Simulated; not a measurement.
**WSSe: the cell at several levels of theory**

Aim: relax WSSe (Janus 1T monolayer) with PBE and r2SCAN and see how far the functionals disagree on the cell. This is a trial cell built on a prototype, not taken from a measured structure, and it needn't be the compound's ground state.

Code: an electronic-structure code. PAW datasets, plane waves, zero pressure. Simulation only: spin-unpolarised, and no claim that this is the phase found in nature.

### 1 The structure to begin with

The sheet's in-plane cell has a = 4.143 Å, b = 4.143 Å (γ = 120.0°), and its outermost atoms lie 3.37 Å apart along the normal. Around W lie 3 S at 2.92 Å and 3 Se at 2.92 Å; around S lie 3 W at 2.92 Å; around Se lie 3 W at 2.92 Å.

Structure file:

```
CELL_PARAMETERS angstrom
4.14272 0.00000 0.00000
-2.07136 3.58770 0.00000
0.00000 0.00000 18.00000
ATOMIC_POSITIONS crystal
W 0.00000 0.00000 0.50000
S 0.33333 0.66667 0.59352
Se 0.66667 0.33333 0.40648
```
Periodic in the plane only; c spans the vacuum.

### 2 PBE: cell and atoms

input.yaml reads:

```yaml
crystal:
  lattice:
    - [4.14272007, 0.0, 0.0]
    - [-2.071360035, 3.5877008214, 0.0]
    - [0.0, 0.0, 18.0]
  atoms:
    - { symbol: W, position: [0.0, 0.0, 0.5] }
    - { symbol: S, position: [0.3333333333, 0.6666666667, 0.5935191502] }
    - { symbol: Se, position: [0.6666666667, 0.3333333333, 0.4064808498] }
  periodic: [true, true, false]
kpoints:
  mp_grid: { grid: [6, 6, 1] }
hamiltonian:
  xc: pbe
scf:
  occupations: { method: fermi_dirac, width: 0.02 }
relax:
  f_tol: 0.005
  cell: {}
```

Launch:

```console
$ dft run input.yaml --threads 4 --pin off --max-ram 7372MiB --backend cpu --events-out ev --progress --plain --runs-dir out
```

What it wrote:

```text
Warning: crystal.periodic: the lattice vector that does not repeat stood 0.000° off the slab's normal, 18.000 Å along it as the deck builds it. The run solves the slab on a vector along the normal, 30.533 Å long, with every atom where it was (on the deck's vector they left 14.63 Å outside them, and the widest stretch free of ions among them is 1.68 Å). A fractional position that the run reports is one of the run's cell, which starts as this one, and not of the deck's: it goes into a deck with that cell's vectors. The slab on that cell runs as it stands in a deck that lists each atom with its symbol and moment, types crystal.periodic and leaves out crystal.checkpoint, crystal.saddle_side, crystal.structure_sha256, crystal.space_group, crystal.setting, crystal.reduce_to_primitive, crystal.supercell, crystal.defects and each atom's wyckoff. Where those keys changed the vectors of the plane, lay the indices of each lattice_plane and lattice_line anew on these rows. Along the normal they count this vector already. An outside_sphere can name other atoms there (type this run's as sites). In the order of the run's atom list the slab is: crystal.lattice: [[4.14272007, 0.0, 0.0], [-2.071360035, 3.5877008214, 0.0], [0.0, -0.0, 30.533378814400002]]; position: [0.0, 0.0, 0.29475938626731557]; position: [0.33333333330000003, 0.6666666667000001, 0.3498906809017014]; position: [0.6666666667, 0.3333333333, 0.23962809163292978];
Warning: RAYON_NUM_THREADS=4 ignored (pool sized by the plan → 4); use --threads N
crystal.periodic: the lattice vector that does not repeat stood 0.000° off the slab's normal, 18.000 Å along it as the deck builds it. The run solves the slab on a vector along the normal, 30.533 Å long, with every atom where it was (on the deck's vector they left 14.63 Å outside them, and the widest stretch free of ions among them is 1.68 Å). A fractional position that the run reports is one of the run's cell, which starts as this one, and not of the deck's: it goes into a deck with that cell's vectors. The slab on that cell runs as it stands in a deck that lists each atom with its symbol and moment, types crystal.periodic and leaves out crystal.checkpoint, crystal.saddle_side, crystal.structure_sha256, crystal.space_group, crystal.setting, crystal.reduce_to_primitive, crystal.supercell, crystal.defects and each atom's wyckoff. Where those keys changed the vectors of the plane, lay the indices of each lattice_plane and lattice_line anew on these rows. Along the normal they count this vector already. An outside_sphere can name other atoms there (type this run's as sites). In the order of the run's atom list the slab is: crystal.lattice: [[4.14272007, 0.0, 0.0], [-2.071360035, 3.5877008214, 0.0], [0.0, -0.0, 30.533378814400002]]; position: [0.0, 0.0, 0.29475938626731557]; position: [0.33333333330000003, 0.6666666667000001, 0.3498906809017014]; position: [0.6666666667, 0.3333333333, 0.23962809163292978];
Engine: dft, aarch64-unknown-linux-gnu
Pseudopotentials: kind: paw
Pseudopotential: W, paw, valence charge 14, recommended cutoff 420 eV (normal), W.paw
Pseudopotential: S, paw, valence charge 6, recommended cutoff 420 eV (normal), S.paw
Pseudopotential: Se, paw, valence charge 16, recommended cutoff 420 eV (normal), Se.paw
Functional definition: PBE
  parameter kappa = 0.804
  parameter beta = 0.06672455060314922
  exchange = pbe_x(kappa = kappa, mu = beta*pi^2/3)
  correlation = pbe_c(beta = beta)
Crystal: 3 atoms, lattice volume = 453.813 Å³
Basis set: ecut = 420 eV, 8719 PW (Γ), exchange–correlation on 60×60×432 points (8 copies of the dense FFT grid, shifted against one another)
Bands: 22, of which v1, the nominal top of the filled ones, is band 18 counted from 1 (17 counted from 0)
Symmetry: 6 space group operations
Space group: P3m1 (ITA 156), of the structure as read, at distance tolerance 7.7e-5 Å
k-points: 7 of 36 (time reversal used)
Non-local potential: W, projectors of the file, l = 0: 3, l = 1: 2, l = 2: 2, l = 3: 1
Non-local potential: S, projectors of the file, l = 0: 2, l = 1: 2, l = 2: 2
Non-local potential: Se, projectors of the file, l = 0: 2, l = 1: 2, l = 2: 3, l = 3: 1
PAW form: soft (Blöchl's): semilocal exchange-correlation on the pseudo side does not see the compensation charge
PAW one-centre angular grid: W, 590 points (default); XC on 64 Gauss nodes
PAW one-centre angular grid: S, 110 points (default); XC on 64 Gauss nodes
PAW one-centre angular grid: Se, 590 points (default); XC on 64 Gauss nodes
Initial density: superposition of atomic densities (neutral atoms: chi_scale 0, normalization atom), corrected by the library's trained network
Initial wavefunctions: pseudopotential atomic-orbital guess
Functional: x = pbe(κ = 0.804, μ = 0.2195149727645171), c = pbe(β = 0.06672455060314922)
SCF iter   1: F=—  HF=-16752.954586 eV  |F-HF|=—  |Δ(HF+E_count)|=         —  Δρ=3.43e-3  dr2=7.52e-2  ethr=1.77e-3  ⟨swp⟩=12.4  Hψ=986  notcnv=0
preconditioner: auto → LDOS  [insulator: Δε(μ)=0.065 eV  Ē_g=5.413 eV  σ=0.020 eV  W_gap=0.66  n_scr=34 (ndim 8)  ℏωp=7.4 eV  f_vac=0.775  D(μ)=2.13/eV (n_scr^D=8)  ε∞_Penn≈2.9  β→1.0]
SCF iter   2: F=—  HF=-16752.954427 eV  |F-HF|=—  |Δ(HF+E_count)|=   1.59e-4  Δρ=3.68e-3  dr2=8.25e-2  ethr=2.09e-4  ⟨swp⟩=3.6  Hψ=403  notcnv=0
SCF iter   3: F=—  HF=-16752.942840 eV  |F-HF|=—  |Δ(HF+E_count)|=   1.16e-2  Δρ=2.87e-4  dr2=5.93e-4  ethr=2.09e-4  ⟨swp⟩=2.0  Hψ=199  notcnv=0
SCF iter   4: F=—  HF=-16752.943265 eV  |F-HF|=—  |Δ(HF+E_count)|=   4.25e-4  Δρ=2.24e-4  dr2=6.93e-4  ethr=1.65e-6  ⟨swp⟩=3.4  Hψ=341  notcnv=0
SCF iter   5: F=—  HF=-16752.943207 eV  |F-HF|=—  |Δ(HF+E_count)|=   5.74e-5  Δρ=6.46e-5  dr2=3.81e-5  ethr=1.65e-6  ⟨swp⟩=2.0  Hψ=174  notcnv=0
SCF iter   6: F=—  HF=-16752.943237 eV  |F-HF|=—  |Δ(HF+E_count)|=   2.99e-5  Δρ=1.66e-5  dr2=2.00e-6  ethr=1.06e-7  ⟨swp⟩=2.4  Hψ=223  notcnv=0
SCF iter   7: F=—  HF=-16752.943237 eV  |F-HF|=—  |Δ(HF+E_count)|=   2.21e-7  Δρ=5.87e-6  dr2=3.64e-7  ethr=5.55e-9  ⟨swp⟩=2.9  Hψ=281  notcnv=0
SCF iter   8: F=-16752.943238 eV  HF=-16752.943238 eV  |F-HF|=3.40e-8  |Δ(HF+E_count)|=   1.06e-7  Δρ=2.14e-6  dr2=1.59e-8  ethr=2.78e-10  ⟨swp⟩=6.1  Hψ=635  notcnv=0
SCF 1 converged in 8 iterations: F = -16752.943238 eV  dr2 = 1.59e-8
relax step   1: F+E_penalty+E_count = -16752.94323760 eV  Δ(F+E_penalty+E_count) = +0.000e0 eV  max|allowed force component| = 3.220e0 eV/Å  Δτ_max = 0.0000 Å  P = -14.743 N/m  Ω = 453.813 Å³  fix = [c, alpha, beta]  reactions: c +0.000 N/m  (8 SCF iters, dr2 threshold 1.00e-7 eV, accepted)
Crystal: 3 atoms, lattice volume = 440.630 Å³
Basis set: ecut = 420 eV, 8599 PW (Γ), exchange–correlation on 60×60×432 points (8 copies of the dense FFT grid, shifted against one another)
Initial density: handed on by an earlier stage of this run
Initial wavefunctions: those handed on with the density
iter 1 solved again at ethr=3.13e-4 eV; its pass at ethr=3.10e-3 eV (dr2=1.13e-1 eV) is discarded
SCF iter   1: F=—  HF=-16754.280713 eV  |F-HF|=—  |Δ(HF+E_count)|=         —  Δρ=3.63e-3  dr2=1.13e-1  ethr=3.13e-4  ⟨swp⟩=2.0  Hψ=1163  notcnv=0
preconditioner: auto → LDOS  [insulator: Δε(μ)=0.139 eV  Ē_g=5.894 eV  σ=0.020 eV  W_gap=0.90  n_scr=34 (ndim 8)  ℏωp=7.5 eV  f_vac=0.784  D(μ)=2.90/eV (n_scr^D=10)  ε∞_Penn≈2.6  β→1.0]
SCF iter   2: F=—  HF=-16754.267262 eV  |F-HF|=—  |Δ(HF+E_count)|=   1.35e-2  Δρ=2.05e-3  dr2=2.71e-2  ethr=3.13e-4  ⟨swp⟩=2.9  Hψ=266  notcnv=0
SCF iter   3: F=—  HF=-16754.266221 eV  |F-HF|=—  |Δ(HF+E_count)|=   1.04e-3  Δρ=9.91e-4  dr2=6.14e-3  ethr=7.52e-5  ⟨swp⟩=2.7  Hψ=281  notcnv=0
SCF iter   4: F=—  HF=-16754.265366 eV  |F-HF|=—  |Δ(HF+E_count)|=   8.55e-4  Δρ=2.02e-4  dr2=5.19e-4  ethr=1.71e-5  ⟨swp⟩=1.7  Hψ=191  notcnv=0
SCF iter   5: F=—  HF=-16754.265425 eV  |F-HF|=—  |Δ(HF+E_count)|=   5.92e-5  Δρ=5.57e-5  dr2=1.96e-5  ethr=1.44e-6  ⟨swp⟩=2.7  Hψ=216  notcnv=0
SCF iter   6: F=—  HF=-16754.265507 eV  |F-HF|=—  |Δ(HF+E_count)|=   8.26e-5  Δρ=2.24e-5  dr2=2.10e-6  ethr=5.44e-8  ⟨swp⟩=3.3  Hψ=310  notcnv=0
SCF iter   7: F=—  HF=-16754.265510 eV  |F-HF|=—  |Δ(HF+E_count)|=   2.80e-6  Δρ=7.64e-6  dr2=3.90e-7  ethr=8.33e-10  ⟨swp⟩=7.0  Hψ=706  notcnv=0
SCF iter   8: F=-16754.265511 eV  HF=-16754.265511 eV  |F-HF|=3.43e-8  |Δ(HF+E_count)|=   4.05e-7  Δρ=3.06e-6  dr2=6.48e-8  ethr=8.33e-10  ⟨swp⟩=4.9  Hψ=535  notcnv=0
SCF 2 converged in 8 iterations: F = -16754.265511 eV  dr2 = 6.48e-8
relax step   2: F+E_penalty+E_count = -16754.26551072 eV  Δ(F+E_penalty+E_count) = -1.322e0 eV  max|allowed force component| = 2.338e0 eV/Å  Δτ_max = 0.1924 Å  P = -14.167 N/m  Ω = 440.630 Å³  energy of the carried Pulay correction = +1.759e-4 eV  fix = [c, alpha, beta]  reactions: c -0.000 N/m  (8 SCF iters, dr2 threshold 3.00e-7 eV, accepted)
Crystal: 3 atoms, lattice volume = 416.164 Å³
Basis set: ecut = 420 eV, 8215 PW (Γ), exchange–correlation on 60×60×432 points (8 copies of the dense FFT grid, shifted against one another)
iter 1 solved again at ethr=6.15e-4 eV; its pass at ethr=3.10e-3 eV (dr2=2.21e-1 eV) is discarded
SCF iter   1: F=—  HF=-16755.436738 eV  |F-HF|=—  |Δ(HF+E_count)|=         —  Δρ=5.11e-3  dr2=2.22e-1  ethr=6.15e-4  ⟨swp⟩=2.0  Hψ=1189  notcnv=0
preconditioner: auto → LDOS  [insulator: Δε(μ)=0.100 eV  Ē_g=6.581 eV  σ=0.020 eV  W_gap=0.83  n_scr=16 (ndim 8)  ℏωp=7.7 eV  f_vac=0.792  D(μ)=4.87/eV (n_scr^D=14)  ε∞_Penn≈2.4  β→1.0]
SCF iter   2: F=—  HF=-16755.425674 eV  |F-HF|=—  |Δ(HF+E_count)|=   1.11e-2  Δρ=5.75e-3  dr2=1.06e-1  ethr=6.15e-4  ⟨swp⟩=2.6  Hψ=252  notcnv=0
SCF iter   3: F=—  HF=-16755.407246 eV  |F-HF|=—  |Δ(HF+E_count)|=   1.84e-2  Δρ=9.61e-4  dr2=7.89e-3  ethr=2.93e-4  ⟨swp⟩=2.4  Hψ=256  notcnv=0
SCF iter   4: F=—  HF=-16755.407129 eV  |F-HF|=—  |Δ(HF+E_count)|=   1.16e-4  Δρ=3.77e-4  dr2=9.01e-4  ethr=2.19e-5  ⟨swp⟩=2.1  Hψ=262  notcnv=0
SCF iter   5: F=—  HF=-16755.407213 eV  |F-HF|=—  |Δ(HF+E_count)|=   8.40e-5  Δρ=1.61e-4  dr2=1.23e-4  ethr=2.50e-6  ⟨swp⟩=2.7  Hψ=240  notcnv=0
SCF iter   6: F=—  HF=-16755.407329 eV  |F-HF|=—  |Δ(HF+E_count)|=   1.16e-4  Δρ=2.77e-5  dr2=3.99e-6  ethr=3.42e-7  ⟨swp⟩=2.9  Hψ=243  notcnv=0
SCF iter   7: F=-16755.407333 eV  HF=-16755.407332 eV  |F-HF|=1.07e-6  |Δ(HF+E_count)|=   2.96e-6  Δρ=7.90e-6  dr2=1.32e-7  ethr=8.33e-10  ⟨swp⟩=6.0  Hψ=919  notcnv=0
SCF 3 converged in 7 iterations: F = -16755.407333 eV  dr2 = 1.32e-7
relax step   3: F+E_penalty+E_count = -16755.40733329 eV  Δ(F+E_penalty+E_count) = -1.142e0 eV  max|allowed force component| = 7.290e-1 eV/Å  Δτ_max = 0.1949 Å  P = -11.323 N/m  Ω = 416.164 Å³  energy of the carried Pulay correction = +5.165e-4 eV  fix = [c, alpha, beta]  reactions: c -0.000 N/m  (7 SCF iters, dr2 threshold 3.00e-7 eV, accepted)
[... from here on, the SCF cycles and remarks between the steps are left out ...]
relax step   4: F+E_penalty+E_count = -16756.18092276 eV  Δ(F+E_penalty+E_count) = -7.736e-1 eV  max|allowed force component| = 8.399e-1 eV/Å  Δτ_max = 0.0662 Å  P = -6.567 N/m  Ω = 375.695 Å³  energy of the carried Pulay correction = +1.124e-3 eV  fix = [c, alpha, beta]  reactions: c -0.000 N/m  (7 SCF iters, dr2 threshold 3.00e-7 eV, accepted)
relax step   5: F+E_penalty+E_count = -16756.75725999 eV  Δ(F+E_penalty+E_count) = -5.763e-1 eV  max|allowed force component| = 1.309e0 eV/Å  Δτ_max = 0.1262 Å  P = -4.386 N/m  Ω = 336.927 Å³  energy of the carried Pulay correction = +1.765e-3 eV  fix = [c, alpha, beta]  reactions: c -0.000 N/m  (7 SCF iters, dr2 threshold 3.00e-7 eV, accepted)
relax step   6: F+E_penalty+E_count = -16757.15529254 eV  Δ(F+E_penalty+E_count) = -3.980e-1 eV  max|allowed force component| = 7.871e-1 eV/Å  Δτ_max = 0.1945 Å  P = -3.451 N/m  Ω = 303.083 Å³  energy of the carried Pulay correction = +2.378e-3 eV  fix = [c, alpha, beta]  reactions: c -0.000 N/m  (9 SCF iters, dr2 threshold 3.00e-7 eV, accepted)
relax step   7: F+E_penalty+E_count = -16757.22683826 eV  Δ(F+E_penalty+E_count) = -7.155e-2 eV  max|allowed force component| = 1.697e-1 eV/Å  Δτ_max = 0.0787 Å  P = +1.464 N/m  Ω = 275.043 Å³  energy of the carried Pulay correction = +2.929e-3 eV  fix = [c, alpha, beta]  reactions: c +0.000 N/m  (8 SCF iters, dr2 threshold 3.00e-7 eV, accepted)
relax step   8: F+E_penalty+E_count = -16757.23796295 eV  Δ(F+E_penalty+E_count) = -1.112e-2 eV  max|allowed force component| = 1.712e-1 eV/Å  Δτ_max = 0.0211 Å  P = -0.048 N/m  Ω = 282.761 Å³  energy of the carried Pulay correction = +2.773e-3 eV  fix = [c, alpha, beta]  reactions: c -0.000 N/m  (7 SCF iters, dr2 threshold 3.00e-7 eV, accepted)
relax step   9: F+E_penalty+E_count = -16757.23878310 eV  Δ(F+E_penalty+E_count) = -8.202e-4 eV  max|allowed force component| = 1.544e-2 eV/Å  Δτ_max = 0.0073 Å  P = -0.001 N/m  Ω = 283.249 Å³  energy of the carried Pulay correction = +2.764e-3 eV  fix = [c, alpha, beta]  reactions: c -0.000 N/m  (6 SCF iters, dr2 threshold 3.00e-7 eV, accepted)
relax step  10: F+E_penalty+E_count = -16757.23879147 eV  Δ(F+E_penalty+E_count) = -8.361e-6 eV  max|allowed force component| = 3.360e-3 eV/Å  Δτ_max = 0.0005 Å  P = +0.003 N/m  Ω = 283.189 Å³  energy of the carried Pulay correction = +2.765e-3 eV  fix = [c, alpha, beta]  reactions: c +0.000 N/m  (4 SCF iters, dr2 threshold 1.49e-8 eV, accepted)
Basis set: ecut = 420 eV, 5635 PW (Γ), exchange–correlation on 48×48×432 points (8 copies of the dense FFT grid, shifted against one another)
Initial wavefunctions: pseudopotential atomic-orbital guess (no wavefunctions were taken with the density)
iter 1 solved again at ethr=1.32e-7 eV; its pass at ethr=3.10e-3 eV (dr2=4.74e-5 eV) is discarded
SCF iter   1: F=—  HF=-16757.236900 eV  |F-HF|=—  |Δ(HF+E_count)|=         —  Δρ=1.30e-4  dr2=6.01e-6  ethr=1.32e-7  ⟨swp⟩=6.4  Hψ=1910  notcnv=0
SCF iter   2: F=—  HF=-16757.236921 eV  |F-HF|=—  |Δ(HF+E_count)|=   2.08e-5  Δρ=6.61e-5  dr2=1.66e-6  ethr=1.67e-8  ⟨swp⟩=2.3  Hψ=294  notcnv=0
SCF iter   3: F=—  HF=-16757.236921 eV  |F-HF|=—  |Δ(HF+E_count)|=   1.07e-7  Δρ=1.69e-5  dr2=1.98e-6  ethr=4.60e-9  ⟨swp⟩=3.0  Hψ=324  notcnv=0
SCF iter   4: F=—  HF=-16757.236921 eV  |F-HF|=—  |Δ(HF+E_count)|=   1.89e-7  Δρ=7.13e-6  dr2=3.18e-7  ethr=4.60e-9  ⟨swp⟩=3.3  Hψ=256  notcnv=0
SCF iter   5: F=—  HF=-16757.236921 eV  |F-HF|=—  |Δ(HF+E_count)|=   3.16e-9  Δρ=3.20e-6  dr2=4.63e-8  ethr=8.83e-10  ⟨swp⟩=2.9  Hψ=218  notcnv=0
SCF iter   6: F=—  HF=-16757.236921 eV  |F-HF|=—  |Δ(HF+E_count)|=   1.85e-9  Δρ=1.36e-6  dr2=1.81e-9  ethr=1.29e-10  ⟨swp⟩=3.1  Hψ=259  notcnv=0
SCF iter   7: F=—  HF=-16757.236921 eV  |F-HF|=—  |Δ(HF+E_count)|=  8.59e-10  Δρ=3.33e-7  dr2=1.22e-10  ethr=5.04e-12  ⟨swp⟩=3.0  Hψ=349  notcnv=0
SCF iter   8: F=-16757.236921 eV  HF=-16757.236921 eV  |F-HF|=1.09e-11  |Δ(HF+E_count)|=  3.64e-11  Δρ=5.33e-8  dr2=3.87e-12  ethr=1.00e-12  ⟨swp⟩=9.3  Hψ=1118  notcnv=0
SCF 11 converged in 8 iterations: F = -16757.236921 eV  dr2 = 3.87e-12
relax step  11: F+E_penalty+E_count = -16757.23692089 eV  Δ(F+E_penalty+E_count) = +1.871e-3 eV  max|allowed force component| = 4.076e-3 eV/Å  Δτ_max = 0.0000 Å  P = -0.000 N/m  Ω = 283.189 Å³  fix = [c, alpha, beta]  reactions: c -0.000 N/m  stress off target by 1.55e-4 N/m on what of the cell is left free  SCF on the basis re-selected at this cell (its energy is not comparable with the rows above)  (8 SCF iters)
basis re-selected at this cell: Δ(F+E_penalty+E_count) = +1.871e-3 eV, ΔP = -0.003 N/m vs the last step (what re-selecting the basis moved, of the pressure what is left beyond the Pulay correction that the steps carried, after the strain that the cell walked since its last selection, with what the two solves' SCF thresholds leave and, on support functions, any second-order correction that the steps lacked; it is no measure of the basis error at this ecutwfc). The dense FFT grid was sized anew with the basis: this SCF ran on 24×24×216 points, the steps before it on 30×30×216, so part of this shift can come from that change (see relax.cell in the input reference). This SCF's stress stands 1.55e-4 N/m from its target on what of the cell is left free (relax.cell.stress_2d_tol is 5.00e-2 N/m) and its largest allowed force component is 4.08e-3 eV/Å (relax.f_tol is 5.00e-3 eV/Å): within both
SCF converged after 8 iterations
Free energy (F): -16757.236921 eV
Harris-Foulkes:  -16757.236921 eV  (|F-HF|=1.09e-11)
Internal energy: -16757.236777 eV  (E = F + TS)
E sigma→0 (E₀):  -16757.236849 eV
Entropy (-TS):   -0.000144 eV (-0.048 meV/atom)
Fermi energy:    -4.619005 eV
--- Per-component energies (eV) ---
  E_band       = -1142.158157
  E_kinetic    = 675.694061
  E_local      = -80799.349563  (includes V_loc(G=0)·N_el)
  E_nonlocal   = -566.030209
  E_hartree    = 39941.710766
  E_xc         = -468.069486
  E_vxc        = -424.180406  (∫ρ·V_xc dr)
  E_paw        = -11074.421314  (= ΣΔE_a)
  E_vpaw       = 88.287077  (= ΣTr[D̂ρ^β])
  E_aug_tail   = -0.000665  (compensation charges beyond the density's cutoff)
  E_ewald      = 35533.229632
  E_smearing   = -0.000144  (= −TS)
  E_closure    = 0.000000  (closes the sum)
  Σ components = -16757.236921   (vs F -16757.236921, Δ=0.00e0)
--- Forces (eV/Å), atoms counted from 1 ---
  atom   1  W     -0.00000000    -0.00000000    -0.00207509
  atom   2  S      0.00000000     0.00000000     0.00407635
  atom   3  Se     0.00000000     0.00000000    -0.00200111
  max |Σ_I F_I| component: 1.48e-7 eV/Å
--- 2D stress c σ (N/m, compression-positive) ---
       -0.000155      -0.000000      -0.000000
       -0.000000      -0.000155       0.000000
       -0.000000       0.000000      -0.000000
  P = ½ c Tr σ = -0.0002 N/m
--- Relaxed structure (10 steps of the walk, 10 accepted, 1 SCFs on fresh bases) ---
  F+E_penalty+E_count = -16757.23692089 eV   max|allowed force component| = 4.076e-3 eV/Å   (the final SCF, on the basis selected at the relaxed cell)
  cell:  # Å, volume = 283.1886 Å³
    - [3.272541234826731, -6.440617189058532e-17, -7.338334685296251e-128]
    - [-1.6362706174133654, 2.834103844292045, 9.276544782608524e-128]
    - [-5.408624020609135e-127, 4.772197796111531e-127, 30.533378814400002]
  atoms:
    - { symbol: W, position: [8.411057731235204e-37, -4.115578093613841e-34, 0.2970828620444541] }
    - { symbol: S, position: [0.3333333333333333, 0.6666666666666667, 0.3470157203277421] }
    - { symbol: Se, position: [0.6666666666666665, 0.33333333333333337, 0.24017957642975069] }
```

It took 18 s on 4 threads of Arm Neoverse V2, shared host; peak memory 0.67 GiB.

The path of the relaxation:

| step | energy change (meV/atom) | largest force (eV/Å) | area (Å²/atom) |
| --- | --- | --- | --- |
| 1 | 0.0 | 3.2202 | 4.954 |
| 2 | -440.8 | 2.3380 | 4.810 |
| 3 | -821.4 | 0.7290 | 4.543 |
| 4 | -1079.2 | 0.8399 | 4.101 |
| 5 | -1271.3 | 1.3087 | 3.678 |
| 6 | -1404.0 | 0.7871 | 3.309 |
| 7 | -1427.9 | 0.1697 | 3.003 |
| 8 | -1431.6 | 0.1712 | 3.087 |
| 9 | -1431.8 | 0.0154 | 3.092 |
| 10 | -1431.9 | 0.0034 | 3.092 |
| 11 | -1431.2 | 0.0041 | 3.092 |

The table lists every geometry solved, with passes on a fresh basis, whose energies don't compare exactly with the rows above.

|  | before | after | change |
| --- | --- | --- | --- |
| a (Å) | 4.143 | 3.273 | -21.01 % |
| area (Å²/atom) | 4.954 | 3.092 | -37.60 % |
| shortest distance (Å) | 2.925 | 2.428 | -16.99 % |
| thickness (Å) | 3.367 | 3.262 | -0.105 Å |

[end of part 1 of 2]
